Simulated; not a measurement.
input.yaml

```yaml
crystal:
  lattice:
    - [3.5043797622, 0.0, 0.0]
    - [-1.7521898811, 3.0348818986, 0.0]
    - [0.0, 0.0, 5.6458599335]
  atoms:
    - { symbol: Ho, position: [0.3333333333, 0.6666666667, 0.25], spin: 3.484 }
    - { symbol: Ho, position: [0.6666666667, 0.3333333333, 0.75], spin: 3.484 }
hamiltonian:
  xc: pbesol
  pseudopotentials:
    kind: paw
    paw:
      Ho: "pseudopotentials/Ho.paw"
basis:
  ecutwfc: 420
  fft_grid_basis: typed
kpoints:
  mp_grid: { grid: [14, 14, 7], shift: [0, 0, 0] }
magnetization:
  spin_polarized: true
scf:
  occupations: { method: fermi_dirac, width: 0.05 }
output:
  stress: true
```

Terminal output

```
Warning: the record states the generating functional pbe (its physics header spells it `PBE`), which answers neither for hamiltonian.xc's functional nor for the pbesol family's — results may be inconsistent (PPs are generated against a specific XC)
Warning: where this run starts from atoms, the 4f shell of Ho (site 0, from 0) starts with a moment of 3.52 μB, by Hund's first rule and in the place of the 3.48 μB that the deck gives it, the electrons of either spin spread evenly over its orbitals. The first iterations hold it so, then one of them chooses the order of the orbitals in the run's own bands; that SCF has its whole band count from the start. From atoms the spins of two such shells start parallel, and a state with them opposed can lie lower; the other sense is tried behind the close alone, where the run goes by scf.lower_state_search: standard or full and nothing bars that. To start from spheres of the given moment, with no order chosen, type scf.initial_density.shell_occupations: []
Warning: where this run starts from atoms, the 4f shell of Ho (site 1, from 0) starts with a moment of 3.52 μB, by Hund's first rule and in the place of the 3.48 μB that the deck gives it, the electrons of either spin spread evenly over its orbitals. The first iterations hold it so, then one of them chooses the order of the orbitals in the run's own bands; that SCF has its whole band count from the start. From atoms the spins of two such shells start parallel, and a state with them opposed can lie lower; the other sense is tried behind the close alone, where the run goes by scf.lower_state_search: standard or full and nothing bars that. To start from spheres of the given moment, with no order chosen, type scf.initial_density.shell_occupations: []
Engine: dft, x86_64-unknown-linux-gnu
Pseudopotentials: kind: paw
Pseudopotential: Ho, paw, valence charge 21, recommended cutoff 420 eV (normal) 
Functional definition: PBEsol
  exchange = pbesol_x
  correlation = pbesol_c
Crystal: 2 atoms, lattice volume = 60.046 Å³
Basis set: ecut = 420 eV, 1165 PW (Γ)
Bands: 30, of which v1, the nominal top of the filled ones, is band 21 counted from 1 (20 counted from 0)
Symmetry: 24 space group operations
Space group: P63/mmc (ITA 194), of the structure as read, at distance tolerance 3.9e-5 Å
Magnetic group: BNS 194.263 (UNI 1493), of the structure as read, at distance tolerance 3.9e-5 Å
k-points: 96 of 1372
Non-local potential: Ho, projectors of the file, l = 0: 3, l = 1: 2, l = 2: 2, l = 3: 3
PAW form: soft (Blöchl's): semilocal exchange-correlation on the pseudo side does not see the compensation charge
PAW frozen core: Ho, regenerated for the run's functional, and the local potential with it (the file was generated under x = pbe(κ = 0.804, μ = 0.2195149727645171), c = pbe(β = 0.06672455060314922))
PAW one-centre angular grid: Ho, 590 points (default); XC on 64 Gauss nodes
Initial density: superposition of atomic densities (chi_scale 0.1, normalization cell)
Initial wavefunctions: pseudopotential atomic-orbital guess
Functional: x = pbesol(κ = 0.804, μ = 0.12345679012345678), c = pbesol(β = 0.046)
SCF iter   1: F=—  HF=-22416.181976 eV  |F-HF|=—  |Δ(HF+E_count)|=         —  Δρ=2.41e-2 (↑7.32e-3 ↓2.41e-2)  dr2=5.19e-1  dr2_m=4.37e-2  M=6.959 μB ∫|m|=7.085 μB  β_m=0.30  ethr=3.10e-3  ⟨swp⟩=5.6  Hψ=22032  notcnv=0  defer=7
spin=Collinear: Kerker preconditioning applied to the charge; magnetization (m = ρ↑ − ρ↓) channel mixes plain (no charge-response kernel on spin).
SCF iter   2: F=—  HF=-22415.144401 eV  |F-HF|=—  |Δ(HF+E_count)|=    1.04e0  Δρ=1.32e-2 (↑3.80e-3 ↓1.32e-2)  dr2=1.38e-1  dr2_m=2.50e-2  M=6.929 μB ∫|m|=7.083 μB  β_m=0.45  ethr=1.24e-3  ⟨swp⟩=2.6  Hψ=11370  notcnv=0  defer=8
SCF iter   3: F=—  HF=-22415.125781 eV  |F-HF|=—  |Δ(HF+E_count)|=   1.86e-2  Δρ=1.05e-2 (↑2.85e-3 ↓1.05e-2)  dr2=1.01e-1  dr2_m=1.11e-2  M=6.897 μB ∫|m|=7.143 μB  β_m=0.49  ethr=3.28e-4  ⟨swp⟩=3.5  Hψ=11164  notcnv=0  defer=12
SCF iter   4: F=—  HF=-22414.878616 eV  |F-HF|=—  |Δ(HF+E_count)|=   2.47e-1  Δρ=1.49e-3 (↑1.49e-3 ↓1.36e-3)  dr2=3.71e-3  dr2_m=2.71e-4  M=6.832 μB ∫|m|=7.199 μB  β_m=0.74  ethr=2.41e-4  ⟨swp⟩=3.1  Hψ=12095  notcnv=0  defer=12
SCF iter   5: F=—  HF=-22414.884858 eV  |F-HF|=—  |Δ(HF+E_count)|=         —  Δρ=2.45e-2 (↑1.61e-3 ↓2.45e-2)  dr2=4.85e-2  dr2_m=8.27e-2  M=6.982 μB ∫|m|=7.158 μB  β_m=0.74  ethr=8.84e-6  ⟨swp⟩=2.0  Hψ=11871  notcnv=0  defer=12
...
SCF iter  13: F=—  HF=-22415.620337 eV  |F-HF|=—  |Δ(HF+E_count)|=   3.95e-5  Δρ=6.12e-5 (↑3.66e-5 ↓6.12e-5)  dr2=2.32e-6  dr2_m=3.87e-7  M=6.945 μB ∫|m|=7.045 μB  β_m=0.97  ethr=4.04e-8  ⟨swp⟩=2.0  Hψ=14657  notcnv=0  defer=46
SCF iter  14: F=—  HF=-22415.620348 eV  |F-HF|=—  |Δ(HF+E_count)|=   1.14e-5  Δρ=6.25e-5 (↑1.28e-5 ↓6.25e-5)  dr2=1.21e-6  dr2_m=4.47e-7  M=6.946 μB ∫|m|=7.045 μB  β_m=0.98  ethr=5.52e-9  ⟨swp⟩=2.1  Hψ=15004  notcnv=0  defer=46
SCF iter  15: F=—  HF=-22415.620359 eV  |F-HF|=—  |Δ(HF+E_count)|=   1.12e-5  Δρ=2.99e-5 (↑8.06e-6 ↓2.99e-5)  dr2=3.74e-7  dr2_m=1.34e-7  M=6.946 μB ∫|m|=7.043 μB  β_m=0.98  ethr=2.87e-9  ⟨swp⟩=3.2  Hψ=19656  notcnv=0  defer=46
SCF iter  16: F=—  HF=-22415.620361 eV  |F-HF|=—  |Δ(HF+E_count)|=   1.90e-6  Δρ=1.30e-5 (↑6.92e-6 ↓1.30e-5)  dr2=1.23e-7  dr2_m=1.96e-8  M=6.947 μB ∫|m|=7.044 μB  β_m=0.99  ethr=8.91e-10  ⟨swp⟩=2.0  Hψ=14800  notcnv=0  defer=46
SCF iter  17: F=—  HF=-22415.620361 eV  |F-HF|=—  |Δ(HF+E_count)|=   2.61e-7  Δρ=2.68e-6 (↑2.68e-6 ↓2.52e-6)  dr2=2.27e-9  dr2_m=2.90e-9  M=6.948 μB ∫|m|=7.044 μB  β_m=1.00  ethr=2.93e-10  ⟨swp⟩=2.0  Hψ=14981  notcnv=0  defer=46
SCF iter  18: F=-22415.620361 eV  HF=-22415.620361 eV  |F-HF|=3.74e-8  |Δ(HF+E_count)|=   2.05e-8  Δρ=8.60e-6 (↑7.32e-7 ↓8.60e-6)  dr2=3.62e-8  dr2_m=9.88e-9  M=6.948 μB ∫|m|=7.044 μB  ethr=5.40e-12  ⟨swp⟩=3.1  Hψ=32921  notcnv=0
SCF 2 converged in 18 iterations: F = -22415.620361 eV  dr2 = 3.62e-8
SCF converged after 18 iterations
Magnetization: 6.9481 μB (24.4741 up, 17.5259 down)
Absolute magnetization: 7.0376 μB (∫|ρ↑−ρ↓|, with the PAW one-centre terms)
Spin contamination: 0.1529 ħ² per cell (⟨S²⟩ above its minimum at these occupations)
Per-site moments (μB) at R_I (Å): [(3.488116692768123, 1.4326578570469912), (3.488116692768122, 1.4326578570469912)]
Free energy (F): -22415.620361 eV
Harris-Foulkes:  -22415.620361 eV  (|F-HF|=3.74e-8)
Internal energy: -22415.525002 eV  (E = F + TS)
E sigma→0 (E₀):  -22415.572682 eV
Entropy (-TS):   -0.095360 eV (-47.680 meV/atom)
Fermi energy:    12.987390 eV
--- Per-component energies (eV) ---
  E_band       = 44.559125
  E_kinetic    = 737.552683
  E_local      = -7612.758714  (includes V_loc(G=0)·N_el)
  E_nonlocal   = 1274.492289
  E_hartree    = 3261.671840
  E_xc         = -383.596032
  E_vxc        = -441.926792  (∫ρ·V_xc dr)
  E_paw        = -13793.815808  (= ΣΔE_a)
  E_vpaw       = -436.122355  (= ΣTr[D̂ρ^β])
  E_aug_tail   = 0.000061  (compensation charges beyond the density's cutoff)
  E_ewald      = -5900.853502
  E_core_change = 1.782181  (= ΣΔE_core)
  E_smearing   = -0.095360  (= −TS)
  E_closure    = -0.000000  (closes the sum)
  Σ components = -22415.620361   (vs F -22415.620361, Δ=0.00e0)
--- Stress (GPa, compression-positive) ---
        1.016217       0.000000      -0.000000
        0.000000       1.016217       0.000000
        0.000000       0.000000       1.274005
  P = ⅓ Tr σ = 1.1021 GPa (11.021 kbar)
--- Band table (eV; the first three rows and the last of 288) ---
  k-point 0 ↑: bands = ["-34.9784", "-34.9140", "-10.3917", "-9.7431", "-9.7431", "-9.6354", "-9.6354", "-9.6027", "7.7899", "10.0705", "10.0705", "10.1025", "10.1025", "10.1038", "10.1240", "10.6437", "10.6798", "10.7452", "10.8416", "10.8671", "10.8671", "10.8737", "10.8737", "10.9599", "14.3118", "15.3348", "15.3348", "15.4646", "16.0490", "16.0490"]
  k-point 1 ↑: bands = ["-34.9752", "-34.9172", "-10.3554", "-9.7378", "-9.7378", "-9.6449", "-9.6408", "-9.6408", "7.9430", "10.0720", "10.0720", "10.1008", "10.1008", "10.1045", "10.1224", "10.6253", "10.6783", "10.7510", "10.8323", "10.8670", "10.8670", "10.8716", "10.8769", "10.8769", "14.1839", "15.2640", "15.2640", "15.3192", "15.9257", "15.9257"]
  k-point 2 ↑: bands = ["-34.9663", "-34.9262", "-10.2523", "-9.7612", "-9.7230", "-9.7230", "-9.6558", "-9.6558", "8.3800", "10.0762", "10.0762", "10.0961", "10.0961", "10.1064", "10.1177", "10.3991", "10.6758", "10.7071", "10.7661", "10.8264", "10.8700", "10.8700", "10.8808", "10.8808", "14.0318", "14.9454", "15.1789", "15.1789", "15.6506", "15.6506"]
  k-point 143 ↓: bands = ["-33.4042", "-33.3988", "-9.1759", "-9.0894", "-9.0755", "-8.8918", "-8.8253", "-8.7682", "12.3093", "12.5427", "12.6944", "12.7670", "12.7801", "12.8278", "12.9048", "12.9128", "12.9479", "12.9960", "13.0646", "13.1154", "13.5976", "13.6021", "13.6950", "13.7032", "13.7060", "13.8215", "14.7349", "14.7552", "16.2486", "19.0725"]
```

With an open f shell the SCF can settle in more than one state.

Run time: the PBEsol equation of state behind this (2 atoms in its input) needed 1.7 min (wall time) on 4 threads (processor not recorded). The program was a development build.
